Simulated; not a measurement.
A relaxed cell of ScTaO6 is given with its symmetry left out. The cell was found from a structure generator's guess, not taken from experiment.

Method: DFT PBE, scalar-relativistic, plane waves, PAW. Cutoff 420 eV, Γ-centred mesh, Gaussian smearing, no spin polarisation.

```xyz
8
Lattice="5.9624 0.0000 0.0000 -2.9812 5.1636 0.0000 0.0000 0.0000 4.2161" Properties=species:S:1:pos:R:3 pbc="T T T"
Sc    2.9812    1.7212    0.0000
Ta    0.0000    3.4424    2.1081
O     0.0000    5.0931    3.1789
O     1.4296    2.6170    3.1789
O    -1.4296    2.6170    3.1789
O     0.0000    5.0931    1.0373
O     1.4296    2.6170    1.0373
O    -1.4296    2.6170    1.0373
```

The zero of energy is the elements' standard structures at the same level (O₂ as a molecule); no fitted shifts are applied.

(1) What space group does it have?

(2) How far does it lie from the elements in energy?

(3) Is it a metal?

(4) From what recipe could a structure generator have reached it?

Answers

(1) P-6m2 (No. 187). Conventional cell: a = 5.962 Å, c = 4.216 Å. Around Sc lie 6 O at 2.07 Å; Ta has 6 O at 1.97 Å; around O lie 1 Ta at 1.97 Å, 1 Sc at 2.07 Å and 2 O at 2.07–2.14 Å.

(2) −1.90 eV/atom. A negative formation energy is needed for stability but isn't enough: competing phases decide.

(3) Yes, bands cross the Fermi level on the 6×6×10 mesh.

(4) One such recipe: 6-connected net, bridging atoms on its edges (P-6m2, No. 187). Other recipes can lead to the same cell.

The last run used a 6×6×10 mesh (in the run's order of axes) for its 8-atom cell and Gaussian smearing of 0.10 eV. Spin–orbit coupling, which can matter for Ta, is left out. The cell is a metal run without spin; a magnetic state may lie lower. A structure relaxed within its symmetry needn't be a true minimum.

Wall times with 8 atoms in the input, where recorded: PBE single point, 1.8 min; PBE cell relaxation (2 runs), 3.8 to 12 min each. They ran on one thread of Intel Xeon at 2.5 GHz (Skylake/Cascade Lake). Launch command: `dft run input.yaml --threads 1 --pin off --max-ram 2560MiB --backend cpu --events-out ev --progress --plain --runs-dir out`. This isn't a like-for-like benchmark. The hosts were shared, and the program was a development build.
